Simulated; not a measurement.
Structure optimisation: chromium, fcc

Method: DFT, BLYP, plane waves (420 eV) with PAW, scalar-relativistic. (PAW data from PBE, frozen cores regenerated.)

k-point mesh 15×15×15, Fermi-Dirac smearing 0.1 eV, no spin polarisation. Cell and atoms relax.

Starting structure:

```yaml
crystal:
  lattice:
    - [0.0, 1.8167431579, 1.8167431579]
    - [1.8167431579, 0.0, 1.8167431579]
    - [1.8167431579, 1.8167431579, 0.0]
  atoms:
    - { symbol: Cr, position: [0.0, 0.0, 0.0] }
hamiltonian:
  xc: blyp
  pseudopotentials:
    kind: paw
    paw:
      Cr: "pseudopotentials/Cr.paw"
basis:
  ecutwfc: 420
  fft_grid_basis: typed
kpoints:
  mp_grid: { grid: [15, 15, 15], shift: [0, 0, 0] }
magnetization:
  spin_polarized: false
scf:
  occupations: { method: fermi_dirac, width: 0.1 }
relax:
  max_steps: 60
  f_tol: 0.01
  cell: {}
```

What cell does the relaxation end in?

Fm-3m with a = 3.663 Å; 12.29 Å³ per atom against 11.99 at the start (2.4 %).

How much energy does the relaxation gain?

4.9 meV per atom.

Path of the relaxation (the plane waves are chosen anew near the end, which can shift the energy a little):

| step | E − E(final) (meV/atom) | V (Å³/atom) | P (GPa) | max force (eV/Å) |
| --- | --- | --- | --- | --- |
| 0 | 4.88 | 11.993 | 5.45 | 0.000 |
| 1 | 0.34 | 12.233 | 0.88 | 0.000 |
| 2 | 0.24 | 12.280 | 0.03 | 0.000 |
| 3 | 0.00 | 12.280 | 0.09 | 0.000 |
| 4 | 0.01 | 12.286 | 0.00 | 0.000 |
| 5 | 0.00 | 12.286 | 0.00 | 0.000 |

Spin polarisation is off here; a magnetic state may lie lower.

Timing: the BLYP relaxation behind this needed 4.1 s on 2 threads (processor not recorded). The program was a development build.
